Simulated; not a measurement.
Th3Ge2 single point

Input file of the program:

```yaml
crystal:
  lattice:
    - [7.98125099, 0.01393951, 0.0511382]
    - [0.01393951, 7.85431915, -0.01437759]
    - [0.02697485, -0.00758436, 4.32769864]
  atoms:
    - { symbol: Th, position: [0.00537, 0.998524, 0.009307] }
    - { symbol: Th, position: [0.519522, 0.464411, 0.993087] }
    - { symbol: Th, position: [0.173367, 0.685564, 0.519163] }
    - { symbol: Th, position: [0.326636, 0.179785, 0.460993] }
    - { symbol: Th, position: [0.803751, 0.288426, 0.522568] }
    - { symbol: Th, position: [0.672828, 0.797802, 0.562764] }
    - { symbol: Ge, position: [0.378397, 0.923452, 0.976832] }
    - { symbol: Ge, position: [0.09822, 0.376446, 0.007119] }
    - { symbol: Ge, position: [0.620148, 0.109271, 0.020742] }
    - { symbol: Ge, position: [0.900566, 0.627939, 0.975248] }
kpoints:
  mp_grid: { grid: [3, 3, 4], shift: [0.5, 0.5, 0.5] }
magnetization:
  spin_polarized: false
scf:
  occupations: { method: fermi_dirac }
  lower_state_search: "off"
  max_iter: 200
hamiltonian:
  pseudopotentials: { kind: paw }
  xc: lda
basis:
  ecutwfc: 420
  fft_grid_basis: typed
output:
  forces: true
  stress: true
  eigenvalues: true
  populations: true
  elf: true
  write_potential: true
  volumetric_format: npy
  dos:
    e_range: [-12, 8]
    de: 0.05
    projected: { site_lists: { Ge: [Ge], Th: [Th] } }
checkpoint:
  read: saved_state
```

The run starts from an earlier solution of this cell. 

Excerpt of what it printed:

```
SCF iter   1: F=—  Δρ=5.66e-4  dr2=7.64e-4
SCF iter   2: F=—  Δρ=3.04e-4  dr2=1.81e-4
SCF iter   3: F=—  Δρ=8.01e-5  dr2=1.94e-5
SCF iter   4: F=—  Δρ=2.47e-5  dr2=2.01e-6
SCF iter   5: F=—  Δρ=1.10e-5  dr2=1.91e-7
SCF iter   6: F=-94102.3142 eV  Δρ=1.64e-6  dr2=1.50e-8
Free energy (F): -94102.3142 eV
Harris-Foulkes:  -94102.3142 eV  (|F-HF|=9.55e-9)
Internal energy: -94102.0234 eV  (E = F + TS)
E sigma→0 (E₀):  -94102.1688 eV
Entropy (-TS):   -0.2908 eV (-29.075 meV/atom)
Fermi energy:    13.8175 eV
--- Per-component energies (eV) ---
  E_band       = -418.1918
  E_kinetic    = 1800.4909
  E_local      = -12109.2065  (includes V_loc(G=0)·N_el)
  E_nonlocal   = 2648.8969
  E_hartree    = 5068.2409
  E_xc         = -2621.8614
  E_vxc        = -1338.5687  (∫ρ·V_xc dr)
  E_paw        = -77902.1462  (= ΣΔE_a)
  E_vpaw       = -1556.2903  (= ΣTr[D̂ρ^β])
  E_aug_tail   = 0.0011  (compensation charges beyond the density's cutoff)
  E_ewald      = -10995.5178
  E_core_change = 9.0786  (= ΣΔE_core)
  E_smearing   = -0.2908  (= −TS)
--- Forces (eV/Å), atoms counted from 1 ---
  atom   1  Th    -0.5223     0.0497     0.0990
  atom   2  Th    -0.8883     1.6170     0.2620
  atom   3  Th     0.8335    -0.3816    -0.7054
  atom   4  Th    -0.5492     0.7577     1.2203
  atom   5  Th     1.0105     0.8294    -0.3313
  atom   6  Th     0.0402     0.4923    -1.4700
  atom   7  Ge    -0.5871    -2.0619     0.0174
  atom   8  Ge     0.7138     0.0051    -0.1567
  atom   9  Ge     0.6083    -0.6871    -0.0787
  atom  10  Ge    -0.6594    -0.6206     1.1435
--- Stress (GPa, compression-positive) ---
       -3.8361      -0.3376      -0.8872
       -0.3376      -2.4195       0.1306
       -0.8872       0.1306      -6.0022
  P = ⅓ Tr σ = -4.0859 GPa (-40.859 kbar)
```

Total energies depend on the potentials used, so only differences within one code and one set of settings carry meaning.

Origin: a known structure type with other elements, at an estimated volume, so it need not be a known compound. Caveats: the k mesh is coarse if the cell is a metal; atoms or cell far from equilibrium.

Time and hardware: the run behind this (10 atoms in its input) took 51 s on one thread (processor not recorded). The program was a development build.
